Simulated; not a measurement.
Phonon dispersion of LiBr

All numbers below come from DFT PBE, scalar-relativistic, plane waves, PAW. Plane waves to 420 eV; Γ-centred k mesh 6×6×2; fixed occupations. No spin polarisation. Phonons by linear response, acoustic sum rule imposed.

The cell, relaxed at this level:
```
CELL_PARAMETERS angstrom
4.23949 0.00000 0.00000
-2.11974 3.67150 0.00000
0.00000 0.00000 12.94175
ATOMIC_POSITIONS crystal
Li 0.00000 0.00000 0.80053
Li 0.00000 0.00000 0.19947
Br 0.33333 0.66667 0.80111
Br 0.66667 0.33333 0.19889
```

It was reached by relaxing an invented guess, and it needn't be the stable form of this composition. The q mesh is coarse, so values between its points are rough. No dispersion correction is applied, so modes and constants that involve weak contacts between layers, chains or molecules come out too soft.

Force constants from linear response on a 2×2×1 q mesh.

**Question.** Is the structure dynamically stable on this mesh?

**Answer.** No: at q = (0.000, -0.500, 0.000) a mode is imaginary, 11i cm⁻¹.

**Question.** Give the frequencies (cm⁻¹; i marks imaginary ones) at the irreducible q points, in fractions of the reciprocal vectors, the Γ row without the LO field.

**Answer.**
```csv
q,star,frequencies
0.000 0.000 0.000,1,5i 5i 0 0 0 6 105 148 360 360 360 360
0.000 -0.500 0.000,3,11i ≈0 44 45 106 124 125 132 353 353 404 409
```

The PBE phonon run behind this took 94 s on one thread of Arm Neoverse V1, with a peak memory of 0.69 GiB. Launch command: `dft run input.yaml --threads 1 --pin off --max-ram 2048MiB --backend cpu --events-out ev --progress --plain --runs-dir out`. The host was shared, so the time is rough. The program was a development build.
